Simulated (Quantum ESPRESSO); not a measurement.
This Quantum ESPRESSO 7.5 run on Rb2Pd needs a look.

pw.in

```
&CONTROL
  calculation = 'vc-relax'
  prefix = 'pwscf'
  outdir = './tmp'
  pseudo_dir = './pseudo'
  tprnfor = .true.
  tstress = .true.
  disk_io = 'low'
  nstep = 30
  forc_conv_thr = 0.0004
  etot_conv_thr = 1d-05
/
&SYSTEM
  ibrav = 0
  nat = 3
  ntyp = 2
  ecutwfc = 82
  nbnd = 26
  input_dft = 'pbesol'
  occupations = 'smearing'
  smearing = 'gaussian'
  degauss = 0.00734986
  vdw_corr = 'grimme-d3'
  dftd3_version = 4
  nspin = 2
  noncolin = .true.
/
&ELECTRONS
  conv_thr = 6d-10
  electron_maxstep = 50
  mixing_beta = 0.5
/
&IONS
  ion_dynamics = 'bfgs'
/
&CELL
  cell_dynamics = 'bfgs'
  press = 0
  press_conv_thr = 0.3
/
ATOMIC_SPECIES
Rb    85.4678 Rb.upf
Pd   106.4200 Pd.upf
CELL_PARAMETERS angstrom
   4.2661974500    0.0000000000    0.0000000000
  -2.1330987300    3.6946353700    0.0000000000
   0.0000000000    0.0000000000    5.9542582200
ATOMIC_POSITIONS crystal
Rb     0.0000000000    0.0000000000    0.5499429800
Rb     0.6666666700    0.3333333300    0.4124130900
Pd     0.6666666700    0.3333333300    0.9673138000
K_POINTS automatic
4 4 3 0 0 0
```

Potentials or basis: PseudoDojo 0.4.1 SR LDA standard.

Command:

```sh
$ OMP_NUM_THREADS=1 pw.x -in pw.in > pw.out
```

pw.out:

```text
This program is part of the open-source Quantum ESPRESSO suite
     for quantum simulation of materials; please cite
         "P. Giannozzi et al., J. Phys.:Condens. Matter 21 395502 (2009);
         "P. Giannozzi et al., J. Phys.:Condens. Matter 29 465901 (2017);
         "P. Giannozzi et al., J. Chem. Phys. 152 154105 (2020);
     in publications or presentations arising from this work. More details at

 %%%%%%%%%%%%%%%%%%%%%%%%%%%%%%%%%%%%%%%%%%%%%%%%%%%%%%%%%%%%%%%%%%%%%%%%%%%%%%
     Error in routine iosys (1):
     noncolin .and. nspin==2 are conflicting flags
 %%%%%%%%%%%%%%%%%%%%%%%%%%%%%%%%%%%%%%%%%%%%%%%%%%%%%%%%%%%%%%%%%%%%%%%%%%%%%%

     stopping ...
```

Task: How did it end, and where is the flaw?

Result: The input was rejected before any iteration. The input holds a flaw that was put in on purpose: collinear and non-collinear spin both asked (nspin = 2; noncolin = yes).

Time and hardware: the PBEsol+D3(BJ) cell relaxation behind this (3 atoms in its input) lasted 0.01 s of wall time on one thread of AMD EPYC 9R45 (Zen 5). The host was shared, so the time is rough.
